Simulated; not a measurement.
## Si₃NiPt₂: rattling a relaxed structure

It was reached by relaxing an invented guess, and it needn't be the stable form of this composition.

All numbers below come from DFT PBE, scalar-relativistic, plane waves, PAW. Settings: cutoff 420 eV, Γ-centred mesh 12×12×4 on the computed 12-atom cell, Gaussian smearing of 0.10 eV; no spin polarisation.

The cell below (12 atoms, space group P4/nmm (No. 129)) is relaxed within its symmetry.

```
Si Ni Pt
1.0
     3.37647    0.00000    0.00000
     0.00000    3.37647    0.00000
     0.00000    0.00000   14.63179
Si Ni Pt
6 2 4
Direct
  0.50000 0.00000 0.95215
  0.50000 0.00000 0.27044
  0.50000 0.00000 0.61635
  0.00000 0.50000 0.72956
  0.00000 0.50000 0.04785
  0.00000 0.50000 0.38365
  0.50000 0.00000 0.10753
  0.00000 0.50000 0.89247
  0.50000 0.00000 0.78477
  0.50000 0.00000 0.43823
  0.00000 0.50000 0.21523
  0.00000 0.50000 0.56177
```

For the test it was strained at random (σ = 1.5 % a component), the atoms were moved at random (σ = 0.10 Å), and all was relaxed again on a coarse 6×6×2 mesh (in the run’s order of axes) with 0.20 eV smearing, with no symmetry imposed.

Spin–orbit coupling, which can matter for Pt, is left out. Trial moments died out on the coarse mesh, so the last step has no spin; another magnetic start might hold.

Problem. Does it come back?

Solution. It returns, within 1 meV/atom of the unmoved cell on that mesh and with the same symmetry when read at 0.1 Å. No instability shows in this cell; modes of other wave vectors, which need another repeat, aren't tested.

Wall times with 12 atoms in the input, where recorded: PBE single point (2 runs), 5.3 to 15 s each; PBE cell relaxation (2 runs), 69 s to 1.9 min each. They ran on 4 threads of Intel Xeon at 2.7 GHz. Launch command: `dft run input.yaml --threads 4 --pin off --max-ram 8192MiB --backend cpu --events-out ev --progress --plain --runs-dir out`. Each time covers all that its run computed. The hosts were shared, so the times are rough. The program was a development build.
